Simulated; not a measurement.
# A sheet of SiTe2 under strain

A free-standing layer, 3 atoms in a cell of 3.517 × 3.517 Å at 120° (1H type), 3.82 Å between its outer nuclei, built from a prototype, its stability not tested in these runs. The program: PBE+D3(BJ), PAW, 420 eV, 15×15×1 mesh. It is strained by x per cent equally along both axes, atoms relaxed; y is the tensile stress along x per length. The small cell can't ripple, as a free sheet would under compression.

| x (%) | y (N/m) | vacuum level over E_F (eV) |
| --- | --- | --- |
| -4.0 | -5.08 | 4.16 |
| -2.0 | -2.15 | 4.42 |
| 0.0 | 0.01 | 4.67 |
| 2.0 | 1.32 | 4.90 |
| 4.0 | 2.72 | 5.05 |
| 7.0 | ? | ? |

**Question.** Fit y = c1 x + c2 x² to the other rows, give the stiffness, and predict the missing row.

**Answer.** Least squares on the rows shown. y = 0.9535 x − 0.07551 x². The stiffness C11 + C12 is 100 c1 = 95 N/m. With a term in x³ added, the coefficient of x becomes 0.8317, 13 % less, which shows how far this figure hangs on the form. At x = 7.0 the fit asked for gives 2.97 N/m. The run gave 3.55 N/m, so the fit is 0.58 N/m too low, 6.7 % of the span of the series, against an rms of 0.14 N/m on the fitted rows. The row lies outside the fitted range. With a term in x³ added, a fit to the same known rows predicts 5.19 N/m, which misses by about as much or more on the other side: the known rows don't fix the higher terms. The parabola turns at x = 6.3, between the two outer rows, which can neither show nor exclude a turn there.

In the withheld run the vacuum level lies 5.15 eV over E_F.

Wall-clock times with 3 atoms in the input, where recorded: PBE+D3(BJ) cell relaxation, 59 s on one thread of Arm Neoverse V2; PBE+D3(BJ) relaxation (5 runs), 71 s to 2 min each on one thread (processor not recorded). Each time covers all that its run computed. Some hosts were shared with other jobs. The program was a development build.
